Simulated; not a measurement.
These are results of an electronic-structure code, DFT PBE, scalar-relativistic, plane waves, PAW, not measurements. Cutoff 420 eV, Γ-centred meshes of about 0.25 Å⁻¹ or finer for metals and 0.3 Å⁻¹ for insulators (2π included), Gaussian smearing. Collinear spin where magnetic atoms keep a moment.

Relaxed structures of MnNbB3, with energies over the first row. Coordination counts B atoms around Mn and Nb (those within 1.25 times the shortest such distance or 1.15 times the sum of covalent radii; a plus sign parts nearer from farther groups).

```json
{"#": "1", "form": "P-6m2", "sites": "Mn 1b; Nb 1c; B 2i, 1d", "V (Å³/atom)": "9.3", "coordination": "Mn 3+6, Nb 8", "ΔE (meV/atom)": "0", "moments": "no moments"}
{"#": "2", "form": "P4mm", "sites": "Mn 1a; Nb 1b; B 2c, 1a", "V (Å³/atom)": "9.3", "coordination": "Mn 4+2, Nb 8", "ΔE (meV/atom)": "16", "moments": "ferromagnetic moments up to 0.4 μB"}
{"#": "3", "form": "P4mm", "sites": "Mn 1b; Nb 1b; B 1a, 2c", "V (Å³/atom)": "9.4", "coordination": "Mn 8, Nb 8", "ΔE (meV/atom)": "54", "moments": "no moments"}
```

A further structure, relaxed alike (no moments):

```
Mn Nb B
1.0
     2.89978    0.00000    0.00000
     0.00000    2.89978    0.00000
     0.00000    0.00000    5.49800
Mn Nb B
1 1 3
Cartesian
  1.4499 1.4499 5.1275
  0.0000 0.0000 3.1835
  0.0000 0.0000 0.2631
  1.4499 0.0000 1.3264
  0.0000 1.4499 1.3264
```

Problem. Place it among the others.

Solution. It is the lowest, 34 meV/atom below row 1, with space group P4mm (No. 99) and 9.2 Å³/atom. Counting B atoms around Mn and Nb, this cell has Mn 8, Nb 4+1+1 and row 1 has Mn 3+6, Nb 8. This cell holds B–B nets (shortest 1.80 Å); row 1 holds B–B pairs (shortest 1.78 Å). Mn is surrounded by 8 B at 2.15–2.23 Å and 4 Nb at 2.83 Å; Nb has 4 B at 2.36 Å, 1 B at 2.58 Å, 4 Mn at 2.83 Å, 4 Nb at 2.90 Å and 1 B at 2.92 Å; B on a site of symmetry 4mm is surrounded by 4 B at 1.80 Å, 4 Mn at 2.15 Å, 1 Nb at 2.58 Å, 4 B at 2.90 Å and 1 Nb at 2.92 Å; B on a site of symmetry 2mm has 2 B at 1.80 Å, 4 B at 2.05 Å, 2 Mn at 2.23 Å and 2 Nb at 2.36 Å.

For metals, differences of a few meV/atom aren't resolved. The magnetic state reached may not be the lowest. Trial moments fell under 0.15 μB along the way in P4mm and P-6m2; another start might hold them. With atoms moved at random, row 1 (by 170 meV/atom) fell into a lower structure. Row 2, row 3 and the further cell had no clear such test and can be saddle points. Some structure types and database cells were kept out of the candidates from the start, so a known form may be missing.

Timing: 7 of the runs behind this (PBE cell relaxation; inputs of 5 atoms) needed 54 s to 3.3 min of wall time each (median 2.3 min), on one thread of Intel Xeon at 2.7 GHz. Launch command: `dft run input.yaml --threads 1 --pin off --max-ram 2560MiB --backend cpu --events-out ev --progress --plain --runs-dir out`. The hosts were shared with other jobs. The program was a development build.
